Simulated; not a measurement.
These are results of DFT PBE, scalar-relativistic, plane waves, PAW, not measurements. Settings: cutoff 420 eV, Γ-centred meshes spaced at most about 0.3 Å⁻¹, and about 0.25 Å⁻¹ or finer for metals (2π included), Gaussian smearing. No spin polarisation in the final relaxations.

All energies are static (0 K, no zero-point motion). All come from trial cells, and lower structures may exist.

Question: Order these relaxed structures of Cd2HgO3 by energy, lowest first, with the energy over the lowest of them.
A.

```cif
data_structure
_symmetry_space_group_name_H-M 'C2/m'
_symmetry_Int_Tables_number 12
_cell_length_a 6.0356
_cell_length_b 3.4818
_cell_length_c 9.2411
_cell_angle_alpha 90.000
_cell_angle_beta 103.093
_cell_angle_gamma 90.000
_cell_volume 189.15
loop_
_atom_site_label
_atom_site_type_symbol
_atom_site_symmetry_multiplicity
_atom_site_Wyckoff_symbol
_atom_site_fract_x
_atom_site_fract_y
_atom_site_fract_z
_atom_site_occupancy
Cd1 Cd 4 i 0.71797 0.00000 0.14877 1
Hg1 Hg 2 d 0.00000 0.50000 0.50000 1
O1 O 4 i 0.92954 0.50000 0.27837 1
O2 O 2 a 0.00000 0.00000 0.00000 1
```

B.

```cif
data_structure
_symmetry_space_group_name_H-M 'P-3m1'
_symmetry_Int_Tables_number 164
_cell_length_a 3.4041
_cell_length_b 3.4041
_cell_length_c 8.3737
_cell_angle_alpha 90.000
_cell_angle_beta 90.000
_cell_angle_gamma 120.000
_cell_volume 84.04
loop_
_atom_site_label
_atom_site_type_symbol
_atom_site_symmetry_multiplicity
_atom_site_Wyckoff_symbol
_atom_site_fract_x
_atom_site_fract_y
_atom_site_fract_z
_atom_site_occupancy
Cd1 Cd 2 d 0.33333 0.66667 0.66299 1
Hg1 Hg 1 a 0.00000 0.00000 0.00000 1
O1 O 2 d 0.66667 0.33333 0.82178 1
O2 O 1 b 0.00000 0.00000 0.50000 1
```

Answer: A (0 meV/atom), B (89 meV/atom). Forms: A C2/m; B Cd and Hg ordered on rock salt sites, P-3m1. Counting O atoms around Cd and Hg (those within 1.25 times the shortest such distance or 1.15 times the sum of covalent radii; the shortest distance is added where it is long for a bond): A has Cd 6, Hg 2; B has Cd 6, Hg 6 from 2.5 Å.

Spin–orbit coupling, which can matter for Hg, is left out. Cells relaxed within their symmetry can be saddle points. The C2/m cell of Cd2HgO3 came from shaking the P-3m1 one. Some types were kept out of the candidates beforehand, so the set may lack a known form.

Cost: of two of the runs behind this (PBE cell relaxation; inputs of 6 atoms), the shorter took 21 s of wall time and the longer 1.8 min, on one thread of Intel Xeon 6975P-C (Granite Rapids). Launch command: `dft run input.yaml --threads 1 --pin off --max-ram 2560MiB --backend cpu --events-out ev --progress --plain --runs-dir out`. The hosts were shared, and the program was a development build.
